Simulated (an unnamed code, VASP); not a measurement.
## Two plane-wave programs on Mn

File INCAR:

```
SYSTEM = Mn
ALGO = Normal ; EDIFF = 1E-6
ENCUT = 520 ; GGA = PS
ISIF = 2 ; ISMEAR = -1
LASPH = .TRUE. ; LCHARG = .FALSE.
LREAL = .FALSE. ; LWAVE = .FALSE.
NBANDS = 34 ; NELM = 80
PREC = Accurate ; SIGMA = 0.1
```

Contents of KPOINTS:

```
k-points
0
G
  16 16 5
  0 0 0
```

The input POSCAR:

```
Mn
1.0
    2.4550457766      0.0000000000      0.0000000000
   -1.2275228883      2.1261320100      0.0000000000
    0.0000000000      0.0000000000      7.9176401885
Mn
4
Direct
    1.0000000000      0.0000000000      1.0000000000
    1.0000000000      0.0000000000      0.5000000000
    0.3333333333      0.6666666667      0.2500000000
    0.6666666667      0.3333333333      0.7500000000
```

Input for the unnamed code:

```yaml
crystal:
  lattice:
    - [2.4550457766, 0.0, 0.0]
    - [-1.2275228883, 2.12613201, 0.0]
    - [0.0, 0.0, 7.9176401885]
  atoms:
    - { symbol: Mn, position: [1.0, 0.0, 1.0] }
    - { symbol: Mn, position: [1.0, 0.0, 0.5] }
    - { symbol: Mn, position: [0.3333333333, 0.6666666667, 0.25] }
    - { symbol: Mn, position: [0.6666666667, 0.3333333333, 0.75] }
hamiltonian:
  xc: pbesol
  pseudopotentials:
    kind: paw
    paw:
      Mn: "pseudopotentials/Mn.paw"
basis:
  ecutwfc: 420
  fft_grid_basis: typed
kpoints:
  mp_grid: { grid: [16, 16, 5], shift: [0, 0, 0] }
magnetization:
  spin_polarized: false
scf:
  occupations: { method: fermi_dirac, width: 0.1 }
  lower_state_search: "off"
output:
  stress: true
```

Alike in both runs: task single point; functional PBEsol; k mesh 16 × 16 × 5; occupations fermi-dirac, width 0.1 eV; no spin polarisation.

|  | VASP | unnamed code |
| --- | --- | --- |
| version | VASP 6.6.1 | unnamed code |
| potentials or method | VASP PAW PBE potentials, release 64 (Mn_pv) | plane waves (420 eV) with PAW, scalar-relativistic |
| plane-wave cutoff (eV) | 520 | 420 |
| valence electrons in the cell | 52 | 60 |

The unnamed code gave:

```
pressure (GPa)                                  : 0.0
largest component of the traceless stress (GPa) : 0.00
```

Question: What did VASP give for the same quantities?

Answer: Pressure (GPa): -0.1; largest component of the traceless stress (GPa): 0.09.

The functional is the same, so the differences come from potentials, cutoffs and numerics. The two sets of potentials don't hold the same shells in valence. The unnamed code warned: «pseudo_functional_mismatch».

Caveats: the PAW data sets were made with another functional, which shifts forces and pressure a little (VASP); the run has no spin polarisation. Spin polarisation is off, so any magnetic state and its effect on volume and gap are missing.

Run times:

- unnamed code: 4.5 s of wall time on 2 threads of an Arm Neoverse V1.

Each time is that of a single run on a shared host, so it is rough. A run may also have computed things that aren't shown. The unnamed code was a development build.
